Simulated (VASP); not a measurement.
# HgS under changes of volume

One of the cells (22.769 Å³/atom); the others are scaled copies at fixed shape and fractional positions:

```xyz
2
Lattice="3.8678 0.0000 0.0000 -1.9339 3.3496 0.0000 0.0000 0.0000 3.5149" Properties=species:S:1:pos:R:3 pbc="T T T"
Hg    0.0000    0.0000    0.0000
S     0.0000    2.2331    1.7575
```

The cell was built by a generator and needn't be a form met in nature.

```yaml
Program: VASP 6.6.1
Functional: PBE
Potentials_or_basis: VASP PAW PBE potentials, release 64 (Hg, S)
Cutoff: 520 eV
k_mesh: 8 × 8 × 8
Occupations: fermi-dirac, width 0.05 eV
Spin: no spin polarisation
```

```csv
volume (Å³/atom),energy over the lowest point (meV/atom),pressure (GPa)
20.983,19.93,4.8
21.430,8.79,3.1
21.876,2.09,1.6
22.769,0.00,-0.9
23.216,3.78,-1.9
23.662,?,?
```

Question: What does the run at 23.662 Å³/atom give?

Answer: Energy over the lowest point 10.28 meV/atom; pressure -2.8 GPa.

Worked out: A Birch-Murnaghan fit of order 3 (a polynomial in V^(-2/3)) to the other rows has its minimum at 22.45 Å³/atom with B0 = V·E''(V) = 61 GPa and B' = 5.0 at fixed shape and positions, which overstates the stiffness. It gives 10.28 meV/atom at 23.662 Å³/atom, against the run's 10.28, and -dE/dV = -2.8 GPa, against -2.8.

Energies are extrapolated to zero smearing.

Timing: 6 timed runs behind this (PBE equation of state; inputs of 2 atoms) took 45 to 89 s of wall time each (median 71 s), on one MPI rank of Intel Xeon Platinum 8488C (Sapphire Rapids). Launch command: `mpirun -np 1 vasp_std > vasp.out`. The hosts were shared with other jobs.
